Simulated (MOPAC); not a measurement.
# How the settings of MOPAC move a run on Cd₂TeSe

Simulated with MOPAC 23.2.5. This is a test of settings. The cell was built from a prototype and was relaxed with r2SCAN in plane waves (unnamed code). It may be hypothetical. All runs are without spin polarisation.

It is tetragonal, P-4m2 (No. 115); a = 4.496 Å, c = 6.323 Å in the conventional setting, 31.95 Å³ an atom. Around Se lie 4 Cd at 2.68 Å; around Cd lie 2 Se at 2.68 Å and 2 Te at 2.81 Å; around Te lie 4 Cd at 2.81 Å.

The base run uses PM7 on a cluster of 32 atoms.

```
PM7 1SCF GRADIENTS AUX(PRECISION=6) THREADS=1
crystal as a cluster of 2x2x2 conventional cells

Se 0.000000 1 0.000000 1 0.000000 1
Cd 0.000000 1 2.248043 1 4.854857 1
Te 2.248043 1 2.248043 1 3.161427 1
Cd 2.248043 1 0.000000 1 1.467998 1
Se 0.000000 1 0.000000 1 6.322855 1
Cd 0.000000 1 2.248043 1 11.177711 1
Te 2.248043 1 2.248043 1 9.484282 1
Cd 2.248043 1 0.000000 1 7.790852 1
Se 0.000000 1 4.496087 1 0.000000 1
Cd 0.000000 1 6.744130 1 4.854857 1
Te 2.248043 1 6.744130 1 3.161427 1
Cd 2.248043 1 4.496087 1 1.467998 1
Se 0.000000 1 4.496087 1 6.322855 1
Cd 0.000000 1 6.744130 1 11.177711 1
Te 2.248043 1 6.744130 1 9.484282 1
Cd 2.248043 1 4.496087 1 7.790852 1
Se 4.496087 1 0.000000 1 0.000000 1
Cd 4.496087 1 2.248043 1 4.854857 1
Te 6.744130 1 2.248043 1 3.161427 1
Cd 6.744130 1 0.000000 1 1.467998 1
Se 4.496087 1 0.000000 1 6.322855 1
Cd 4.496087 1 2.248043 1 11.177711 1
Te 6.744130 1 2.248043 1 9.484282 1
Cd 6.744130 1 0.000000 1 7.790852 1
Se 4.496087 1 4.496087 1 0.000000 1
Cd 4.496087 1 6.744130 1 4.854857 1
Te 6.744130 1 6.744130 1 3.161427 1
Cd 6.744130 1 4.496087 1 1.467998 1
Se 4.496087 1 4.496087 1 6.322855 1
Cd 4.496087 1 6.744130 1 11.177711 1
Te 6.744130 1 6.744130 1 9.484282 1
Cd 6.744130 1 4.496087 1 7.790852 1
Tv 8.992174 1 0.000000 1 0.000000 1
Tv 0.000000 1 8.992174 1 0.000000 1
Tv 0.000000 1 0.000000 1 12.645709 1
```

Command: `mopac run.mop`. It took 1.5 s on 1 thread of Arm Neoverse N1 (shared host), peak memory 0.015 GiB.

It converged with a gap of 4.82 eV. MOPAC's gap is a Hartree-Fock orbital gap, usually far wider than a measured one, and its energy is the heat of formation.

Each further run moved one setting: method (Hamiltonian); SCFCRT (SCF criterion); cluster (size of the cluster in conventional cells). Changes are from the base run, which isn't itself converged in every setting; energies of another Hamiltonian, functional, basis or charge aren't compared.

```tsv
setting	how it ended	gap change (eV)	energy change (meV/atom)	time (s)
method = PM3	converged	-2.65	–	1.8
method = MNDO	refused	–	–	0.07
method = RM1	refused	–	–	0.06
method = AM1	refused	–	–	0.06
SCFCRT = 1e-2 (poor on purpose)	converged	0.01	0.0	1.5
cluster = 1x1x1 (poor on purpose)	refused	–	–	0.06
cluster = 3x3x3	converged	-0.12	-112.7	7.1
```

With method = MNDO nothing was computed: the Hamiltonian has no parameters for an element here. With method = RM1 nothing was computed: the Hamiltonian has no parameters for an element here. With method = AM1 nothing was computed: the Hamiltonian has no parameters for an element here. SCFCRT = 1e-2 changes nothing that matters here. With cluster = 1x1x1 nothing was computed: the program refuses so small a cluster.

The end of the log, shortened, for method = MNDO:

```
          CARTESIAN COORDINATES
    NO.       ATOM           X           Y           Z
 DATA ARE NOT AVAILABLE FOR ELEMENT NO. 48
          SOME ELEMENTS HAVE BEEN SPECIFIED FOR WHICH
          NO PARAMETERS ARE AVAILABLE.  CALCULATION STOPPED.
          Parameters for some elements are missing
           Empirical Formula: Se8 Cd16 Te8  =    32 atoms
 *     Error and normal termination messages reported in this calculation     *
 * Parameters for some elements are missing                                   *
 * JOB ENDED NORMALLY                                                         *
 TOTAL JOB TIME:             0.01 SECONDS
 == MOPAC DONE ==
```

Spin-orbit coupling is left out, which matters wherever the heavy atoms make up the band edges.
